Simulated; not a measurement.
All numbers below come from an electronic-structure code, DFT PBE, scalar-relativistic, plane waves, PAW. Settings: cutoff 420 eV, Γ-centred meshes spaced at most about 0.3 Å⁻¹, and about 0.25 Å⁻¹ or finer for metals (2π included), Gaussian smearing. No spin polarisation.

Temperature and zero-point effects are left out.

Problem. Which of these relaxed structures of Al₃As is the lowest in energy?
A.

```
Al As
1.0
     0.00000    3.29024    3.29024
     3.29024    0.00000    3.29024
     3.29024    3.29024    0.00000
Al As
3 1
Direct
  0.25000 0.25000 0.25000
  0.75000 0.75000 0.75000
  0.50000 0.50000 0.50000
  0.00000 0.00000 0.00000
```

B.

```
Al As
1.0
     4.12819    0.00000    0.00000
     0.00000    4.12819    0.00000
     0.00000    0.00000    4.12819
Al As
3 1
Direct
  0.50000 0.50000 0.00000
  0.50000 0.00000 0.50000
  0.00000 0.50000 0.50000
  0.00000 0.00000 0.00000
```

Solution. B. The other, A, lies 64 meV/atom higher. Forms: B Cu3Au (L1_2) type, Pm-3m; A BiF3 (D0_3) type, Fm-3m. Counting Al atoms around As (those within 1.25 times the shortest such distance or 1.15 times the sum of covalent radii; a plus sign parts nearer from farther groups; the shortest distance is added where it is long for a bond): B has As 12 from 2.9 Å; A has As 8+6 from 2.8 Å. Both come from invented guesses. The lowest form computed isn't among them: it has space group R-3c (No. 167), 19.0 Å³/atom and lies 55 meV/atom below the best shown. Even the lowest of the cells shown lies +0.11 eV/atom against the elements.

Cells relaxed within their symmetry can be saddle points. Some types were kept out of the candidates beforehand, so the set may lack a known form.
